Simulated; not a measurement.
Level of theory: DFT PBE, scalar-relativistic, plane waves, PAW. All cells share a 420 eV cutoff and Γ-centred k meshes spaced about 0.3 Å⁻¹ or finer (0.25 for metals, 2π included). No spin polarisation.

These are static total energies at zero pressure.

Two forms of Si₂Sn were relaxed alike.

A. Space group P-3m1 (No. 164), trigonal, a = 4.149 Å, c = 10.173 Å. Around Si on its first site lie 4 Si at 2.36–2.50 Å; Si on its second site is surrounded by 1 Si at 2.36 Å and 3 Sn at 2.57 Å; Sn has 3 Si at 2.57 Å and 1 Sn at 2.85 Å.

B. Space group P-3m1 (No. 164), trigonal, a = 4.030 Å, c = 10.524 Å. Si on its first site has 3 Si at 2.43 Å and 1 Sn at 2.63 Å; around Si on its second site lie 4 Si at 2.37–2.43 Å; around Sn lie 1 Si at 2.63 Å and 3 Sn at 2.77 Å.

**Question.** Which placement of the atoms is lower in energy, and by how much?

**Answer.** A is lower, by 66 meV/atom. The two share one framework of sites and differ in which element sits where. A has Si and Sn ordered on diamond sites, space group P-3m1 (No. 164), 25.3 Å³/atom and no gap on its mesh; B has Si and Sn ordered on diamond sites, space group P-3m1 (No. 164), 24.7 Å³/atom and no gap. Counting Si atoms around Sn (those within 1.25 times the shortest such distance or 1.15 times the sum of covalent radii), A has Sn 3 and B has Sn 1. Even the lower one lies +0.13 eV/atom against the reference forms of the elements (uncorrected), so neither is stable at this level. Both come from invented guesses. The lowest form computed isn't among them: it has Si and Sn ordered on diamond sites, space group Imma (No. 74), 24.8 Å³/atom and lies 8 meV/atom below the best shown.

The zero gap of P-3m1 at 25.3 Å³/atom may come from the functional, which often closes small gaps.

Wall time of the runs, where recorded: PBE cell relaxation (8 runs, 3 to 6 atoms), 7.3 s to 2.6 min each on one thread; PBE phonon run, 20 min on 3 threads. They ran on Intel Xeon Platinum 8488C (Sapphire Rapids). Launch command of the longest: `dft run input.yaml --threads 3 --pin off --max-ram 7680MiB --backend cpu --events-out ev --progress --plain --runs-dir out`. The times give a sense of scale, and aren't a controlled comparison. The hosts were shared, so the times are rough. The program was a development build.
